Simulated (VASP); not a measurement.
Wanted: the native input for a VASP 6.6.1 run.

| Quantity | Value |
| --- | --- |
| Task | single point |
| Functional | PBE |
| Potentials or basis | VASP PAW PBE potentials, release 64 (Al, P, Ga_d) |
| Cutoff | 520 eV |
| k mesh | 6 × 6 × 6 |
| Occupations | fermi-dirac, width 0.02 eV |
| Spin | no spin polarisation |
| Dipole correction | no |
| Further INCAR settings | ALGO = Fast; EDIFF = 1e-06; NBANDS = 21 |

The structure of AlGaP2 lies in POSCAR:

```
AlGaP2
1.0
    3.8678918866      0.0000000000      0.0000000000
    0.0000000000      3.8678918866      0.0000000000
    0.0000000000      0.0000000000      5.7419868185
Al P Ga
1 2 1
Direct
    0.0000000000      0.0000000000      0.0000000000
    0.0000000000      0.5000000000      0.2500223958
    0.5000000000      0.0000000000      0.7499776042
    0.5000000000      0.5000000000      0.5000000000
```

The cell was built by a generator and needn't be a form met in nature.

The cell isn't the ideal one: uniaxial_z strain +5.2%.

The input as run:

INCAR

```
PREC = Accurate
ENCUT = 520
EDIFF = 1E-6
ISMEAR = -1
SIGMA = 0.02
LREAL = F
LASPH = T
NELM = 80
ALGO = Fast
ISIF = 2
LWAVE = F
LCHARG = F
GGA = PE
NBANDS = 21
```

KPOINTS

```
regular mesh
0
Gamma
  6 6 6
```

Potentials or basis: VASP PAW PBE potentials, release 64 (Al, P, Ga_d).

Command:

```console
$ cat potpaw_PBE.64/Al/POTCAR potpaw_PBE.64/P/POTCAR potpaw_PBE.64/Ga_d/POTCAR > POTCAR
$ mpirun -np 1 vasp_std > vasp.out
```

Results of the run:

```yaml
Pressure: -2.1 GPa
Largest_force: 0.076 eV/Å
Band_gap_on_the_k_mesh: 1.44 eV, indirect (least direct gap 1.72 eV)
```

It took 39 s on 1 thread of Intel(R) Xeon(R) 6975P-C (Granite Rapids), on a shared host, peak memory 0.24 GiB.
